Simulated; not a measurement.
Input

```yaml
crystal:
  lattice:
    - [2.8022647481, 0.0, 0.0]
    - [-1.4011323741, 2.42683246, 0.0]
    - [0.0, 0.0, 4.6723306437]
  atoms:
    - { symbol: Pd, position: [0.3333333333, 0.6666666667, 0.25], spin: 0.332 }
    - { symbol: Pd, position: [0.6666666667, 0.3333333333, 0.75], spin: 0.332 }
hamiltonian:
  xc: rpbe
  pseudopotentials:
    kind: paw
    paw:
      Pd: "pseudopotentials/Pd.paw"
basis:
  ecutwfc: 420
  fft_grid_basis: typed
kpoints:
  mp_grid: { grid: [21, 21, 11], shift: [0, 0, 0] }
magnetization:
  spin_polarized: true
scf:
  occupations: { method: fermi_dirac, width: 0.05 }
```

Terminal output

```
Engine: dft, aarch64-unknown-linux-gnu
Pseudopotentials: kind: paw
Pseudopotential: Pd, paw, valence charge 18, recommended cutoff 420 eV (normal) 
Functional definition: RPBE
  parameter kappa = 0.804
  parameter beta = 0.06672455060314922
  exchange = rpbe_x(kappa = kappa, mu = beta*pi^2/3)
  correlation = pbe_c(beta = beta)
Crystal: 2 atoms, lattice volume = 31.775 Å³
Basis set: ecut = 420 eV, 627 PW (Γ)
Bands: 23, of which v1, the nominal top of the filled ones, is band 18 counted from 1 (17 counted from 0)
Symmetry: 24 space group operations
Space group: P63/mmc (ITA 194), of the structure as read, at distance tolerance 3.2e-5 Å
Magnetic group: BNS 194.263 (UNI 1493), of the structure as read, at distance tolerance 3.2e-5 Å
k-points: 288 of 4851
Non-local potential: Pd, projectors of the file, l = 0: 2, l = 1: 2, l = 2: 2, l = 3: 1
PAW form: soft (Blöchl's): semilocal exchange-correlation on the pseudo side does not see the compensation charge
PAW frozen core: Pd, regenerated for the run's functional, and the local potential with it (the file was generated under x = pbe(κ = 0.804, μ = 0.2195149727645171), c = pbe(β = 0.06672455060314922))
PAW one-centre angular grid: Pd, 590 points (default); XC on 64 Gauss nodes
Initial density: superposition of atomic densities (chi_scale 0.1, normalization cell)
Starting moments: Σ|m| = 0.664 μB on 2 of 2 sites
Initial wavefunctions: pseudopotential atomic-orbital guess
Functional: x = rpbe, c = pbe(β = 0.06672455060314922)
SCF iter   1: F=—  HF=-13962.705900 eV  |F-HF|=—  |Δ(HF+E_count)|=         —  Δρ=7.25e-2 (↑7.25e-2 ↓6.87e-2)  dr2=6.60e0  dr2_m=5.58e-3  M=0.573 μB ∫|m|=0.580 μB  β_m=0.30  ethr=3.10e-3  ⟨swp⟩=5.2  Hψ=55779  notcnv=0
spin=Collinear: Kerker preconditioning applied to the charge; magnetization (m = ρ↑ − ρ↓) channel mixes plain (no charge-response kernel on spin).
SCF iter   2: F=—  HF=-13961.604197 eV  |F-HF|=—  |Δ(HF+E_count)|=    1.10e0  Δρ=4.10e-2 (↑4.10e-2 ↓4.06e-2)  dr2=2.22e0  dr2_m=2.32e-3  M=0.580 μB ∫|m|=0.595 μB  β_m=0.30  ethr=3.10e-3  ⟨swp⟩=2.5  Hψ=26552  notcnv=0  defer=183
spin-set hold released at iteration 2 (site moments show no strong build): the magnetisation degrees of freedom join the quasi-Newton model from the next iteration; the mixer history was kept
SCF iter   3: F=—  HF=-13961.092950 eV  |F-HF|=—  |Δ(HF+E_count)|=   5.11e-1  Δρ=1.53e-2 (↑1.27e-2 ↓1.53e-2)  dr2=1.03e-1  dr2_m=1.05e-3  M=0.595 μB ∫|m|=0.616 μB  β_m=0.30  ethr=3.10e-3  ⟨swp⟩=2.1  Hψ=21453  notcnv=0  defer=183
SCF iter   4: F=—  HF=-13961.104303 eV  |F-HF|=—  |Δ(HF+E_count)|=   1.14e-2  Δρ=3.48e-3 (↑3.19e-3 ↓3.48e-3)  dr2=5.28e-3  dr2_m=1.55e-3  M=0.615 μB ∫|m|=0.634 μB  β_m=0.65  ethr=2.87e-4  ⟨swp⟩=2.0  Hψ=29718  notcnv=0  defer=229
SCF iter   5: F=—  HF=-13961.108198 eV  |F-HF|=—  |Δ(HF+E_count)|=   3.90e-3  Δρ=1.74e-3 (↑1.74e-3 ↓1.73e-3)  dr2=1.08e-3  dr2_m=4.05e-4  M=0.626 μB ∫|m|=0.656 μB  β_m=0.82  ethr=1.47e-5  ⟨swp⟩=2.1  Hψ=19251  notcnv=0  defer=229
SCF iter   6: F=—  HF=-13961.109983 eV  |F-HF|=—  |Δ(HF+E_count)|=   1.79e-3  Δρ=1.06e-3 (↑9.92e-4 ↓1.06e-3)  dr2=6.62e-5  dr2_m=2.88e-4  M=0.654 μB ∫|m|=0.696 μB  β_m=0.91  ethr=3.00e-6  ⟨swp⟩=2.2  Hψ=19770  notcnv=0  defer=229
SCF iter   7: F=—  HF=-13961.110304 eV  |F-HF|=—  |Δ(HF+E_count)|=   3.21e-4  Δρ=5.40e-4 (↑5.40e-4 ↓3.71e-4)  dr2=1.52e-5  dr2_m=5.77e-5  M=0.692 μB ∫|m|=0.741 μB  β_m=0.96  ethr=1.84e-7  ⟨swp⟩=2.4  Hψ=22482  notcnv=0  defer=229
SCF iter   8: F=—  HF=-13961.110351 eV  |F-HF|=—  |Δ(HF+E_count)|=   4.62e-5  Δρ=9.73e-5 (↑6.83e-5 ↓9.73e-5)  dr2=3.46e-6  dr2_m=9.23e-7  M=0.711 μB ∫|m|=0.763 μB  β_m=0.98  ethr=4.23e-8  ⟨swp⟩=2.5  Hψ=23608  notcnv=0  defer=229
SCF iter   9: F=—  HF=-13961.110353 eV  |F-HF|=—  |Δ(HF+E_count)|=   2.12e-6  Δρ=4.22e-5 (↑2.70e-5 ↓4.22e-5)  dr2=2.65e-7  dr2_m=2.95e-7  M=0.712 μB ∫|m|=0.764 μB  β_m=0.99  ethr=9.62e-9  ⟨swp⟩=2.2  Hψ=16882  notcnv=0  defer=229
SCF iter  10: F=—  HF=-13961.110353 eV  |F-HF|=—  |Δ(HF+E_count)|=   3.58e-7  Δρ=1.18e-5 (↑7.40e-6 ↓1.18e-5)  dr2=1.57e-8  dr2_m=2.24e-8  M=0.714 μB ∫|m|=0.766 μB  β_m=0.99  ethr=2.78e-10  ⟨swp⟩=3.0  Hψ=30287  notcnv=0
SCF iter  11: F=-13961.110353 eV  HF=-13961.110353 eV  |F-HF|=1.15e-10  |Δ(HF+E_count)|=   1.84e-8  Δρ=1.41e-6 (↑1.41e-6 ↓8.24e-7)  dr2=7.06e-10  dr2_m=2.06e-10  M=0.713 μB ∫|m|=0.766 μB  ethr=4.37e-11  ⟨swp⟩=2.4  Hψ=26535  notcnv=0
SCF 1 converged in 11 iterations: F = -13961.110353 eV  dr2 = 7.06e-10
SCF converged after 11 iterations
Magnetization: 0.7134 μB (18.3567 up, 17.6433 down)
Absolute magnetization: 0.7658 μB (∫|ρ↑−ρ↓|, with the PAW one-centre terms)
Spin contamination: 0.0025 ħ² per cell (⟨S²⟩ above its minimum at these occupations)
Per-site moments (μB) at R_I (Å): [(0.36843059418836716, 1.1559342085950126), (0.36843059418836716, 1.1559342085950126)]
Free energy (F): -13961.110353 eV
Harris-Foulkes:  -13961.110353 eV  (|F-HF|=1.15e-10)
Internal energy: -13961.076503 eV  (E = F + TS)
E sigma→0 (E₀):  -13961.093428 eV
Entropy (-TS):   -0.033850 eV (-16.925 meV/atom)
Fermi energy:    18.056146 eV
--- Per-component energies (eV) ---
  E_band       = -327.511389
  E_kinetic    = 1025.613255
  E_local      = -3707.825648  (includes V_loc(G=0)·N_el)
  E_nonlocal   = 433.192060
  E_hartree    = 1500.613947
  E_xc         = -336.760922
  E_vxc        = -421.716540  (∫ρ·V_xc dr)
  E_paw        = -7515.930814  (= ΣΔE_a)
  E_vpaw       = -658.001422  (= ΣTr[D̂ρ^β])
  E_aug_tail   = 0.000414  (compensation charges beyond the density's cutoff)
  E_ewald      = -5359.761112
  E_core_change = -0.217683  (= ΣΔE_core)
  E_smearing   = -0.033850  (= −TS)
  E_closure    = 0.000000  (closes the sum)
  Σ components = -13961.110353   (vs F -13961.110353, Δ=0.00e0)
```

The run behind this (2 atoms in its input) took 11 s on 2 threads of Arm Neoverse V2. The host was shared, so the time is rough. The program was a development build.
